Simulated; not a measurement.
# Mg started on an Al site and Mg started on an Al site, 5.47 Å apart on the ideal sites in zincblende AlP, 64 atoms, charge 0

All numbers come from an electronic-structure code (PAW, plane waves, no spin–orbit coupling) at the single k point (¼, ¼, ¼) without its symmetry partners. The atoms were relaxed with PBEsol in a fixed cell; other functionals are single points on those atoms unless said otherwise. The valence top and gap of the host come from its small cell on a dense mesh, with the band extrema sought between the mesh points, lined up by the mean potential, PBEsol gap 1.45 eV, r²SCAN gap 1.92 eV.

Relaxed structure:

```yaml
crystal:
  lattice:
    - [10.94000, 0.00000, 0.00000]
    - [0.00000, 10.94000, 0.00000]
    - [0.00000, 0.00000, 10.94000]
  atoms:
    - { symbol: Al, position: [0.00128, 0.99992, 0.00011] }
    - { symbol: Al, position: [0.99949, 0.99989, 0.50098] }
    - { symbol: Al, position: [0.99950, 0.50085, 0.99999] }
    - { symbol: Al, position: [0.50129, 0.99992, 0.00006] }
    - { symbol: Al, position: [0.49950, 0.99989, 0.50098] }
    - { symbol: Al, position: [0.49952, 0.50083, 0.00002] }
    - { symbol: Al, position: [0.25039, 0.25072, 0.00031] }
    - { symbol: Al, position: [0.24979, 0.24815, 0.50013] }
    - { symbol: Al, position: [0.25053, 0.74978, 0.99984] }
    - { symbol: Al, position: [0.24949, 0.75162, 0.50194] }
    - { symbol: Al, position: [0.75041, 0.25068, 0.00034] }
    - { symbol: Al, position: [0.74985, 0.24808, 0.50006] }
    - { symbol: Al, position: [0.75051, 0.74976, 0.99991] }
    - { symbol: Al, position: [0.74955, 0.75157, 0.50201] }
    - { symbol: Al, position: [0.25041, 0.00019, 0.25088] }
    - { symbol: Al, position: [0.25051, 0.99971, 0.74994] }
    - { symbol: Al, position: [0.24976, 0.50002, 0.24819] }
    - { symbol: Al, position: [0.24952, 0.50181, 0.75174] }
    - { symbol: Al, position: [0.75038, 0.00018, 0.25086] }
    - { symbol: Al, position: [0.75050, 0.99971, 0.74995] }
    - { symbol: Al, position: [0.74982, 0.49992, 0.24828] }
    - { symbol: Al, position: [0.74956, 0.50182, 0.75176] }
    - { symbol: Al, position: [0.00159, 0.24912, 0.24925] }
    - { symbol: Al, position: [0.99997, 0.24973, 0.75100] }
    - { symbol: Al, position: [0.99996, 0.75091, 0.24993] }
    - { symbol: Al, position: [0.00203, 0.75048, 0.75060] }
    - { symbol: Al, position: [0.50161, 0.24916, 0.24927] }
    - { symbol: Al, position: [0.50000, 0.24979, 0.75096] }
    - { symbol: Al, position: [0.49999, 0.75086, 0.24995] }
    - { symbol: Al, position: [0.50199, 0.75051, 0.75060] }
    - { symbol: Mg, position: [0.99908, 0.49977, 0.49998] }
    - { symbol: Mg, position: [0.49915, 0.49985, 0.49986] }
    - { symbol: P, position: [0.12580, 0.12378, 0.12395] }
    - { symbol: P, position: [0.12394, 0.12380, 0.62562] }
    - { symbol: P, position: [0.12391, 0.62548, 0.12391] }
    - { symbol: P, position: [0.12941, 0.62963, 0.62975] }
    - { symbol: P, position: [0.62574, 0.12380, 0.12396] }
    - { symbol: P, position: [0.62393, 0.12379, 0.62561] }
    - { symbol: P, position: [0.62392, 0.62545, 0.12396] }
    - { symbol: P, position: [0.62940, 0.62962, 0.62979] }
    - { symbol: P, position: [0.37636, 0.37461, 0.12435] }
    - { symbol: P, position: [0.36735, 0.36824, 0.63182] }
    - { symbol: P, position: [0.37466, 0.87607, 0.12416] }
    - { symbol: P, position: [0.37614, 0.87550, 0.62560] }
    - { symbol: P, position: [0.87638, 0.37457, 0.12434] }
    - { symbol: P, position: [0.86734, 0.36818, 0.63184] }
    - { symbol: P, position: [0.87466, 0.87607, 0.12418] }
    - { symbol: P, position: [0.87619, 0.87552, 0.62565] }
    - { symbol: P, position: [0.37639, 0.12423, 0.37472] }
    - { symbol: P, position: [0.37466, 0.12403, 0.87621] }
    - { symbol: P, position: [0.36732, 0.63171, 0.36834] }
    - { symbol: P, position: [0.37618, 0.62549, 0.87565] }
    - { symbol: P, position: [0.87637, 0.12420, 0.37471] }
    - { symbol: P, position: [0.87466, 0.12397, 0.87623] }
    - { symbol: P, position: [0.86733, 0.63171, 0.36838] }
    - { symbol: P, position: [0.87617, 0.62549, 0.87565] }
    - { symbol: P, position: [0.13073, 0.36873, 0.36881] }
    - { symbol: P, position: [0.12411, 0.37498, 0.87631] }
    - { symbol: P, position: [0.12411, 0.87623, 0.37514] }
    - { symbol: P, position: [0.12538, 0.87582, 0.87598] }
    - { symbol: P, position: [0.63073, 0.36872, 0.36890] }
    - { symbol: P, position: [0.62416, 0.37497, 0.87633] }
    - { symbol: P, position: [0.62413, 0.87619, 0.37517] }
    - { symbol: P, position: [0.62542, 0.87580, 0.87597] }
```

Chemical potentials μ are those of reference phases of the elements at zero temperature by the same functional (the usual solids, diamond for C, grey Sn, and the molecules H2, N2, O2, F2, Cl2, Br2 and S8).

```csv
functional,E(defect) − E(host) − Σ nμ + q·E_VBM (eV),monopole (eV),alignment (eV),formation energy at E_F = VBM (eV),moment (μB),"wall time, shared host"
PBEsol,2.79,0.00,0.00,2.79,1.8,4.8 s on NVIDIA GB200 (relaxation)
r²SCAN,3.10,0.00,0.00,3.10,2.0,6.3 s on NVIDIA GB200
```

r²SCAN one-electron levels near the gap (the ten most localised at most), from the host's valence top:

| level (eV) | spin | filling | atoms sharing it | element of the atom with most weight |
| --- | --- | --- | --- | --- |
| -0.21 | up | 1.00 | 22.5 | spread |
| -0.14 | down | 1.00 | 20.2 | spread |
| -0.06 | up | 1.00 | 42.6 | spread |
| -0.04 | down | 1.00 | 19.9 | spread |
| -0.04 | up | 1.00 | 36.4 | spread |
| 0.06 | down | 0.01 | 38.3 | spread |
| 0.11 | down | 0.00 | 28.9 | spread |

The charge may sit partly in a band of the host, at the cell's one k point and not at the band edge; then the formation energy is too high and the charge correction doesn't apply as it stands.

All elements are taken at their own reference at once; growth conditions shift these energies, within the limits that competing phases set.

One k point and a cell of this size can leave errors of several tenths of an eV in such numbers.
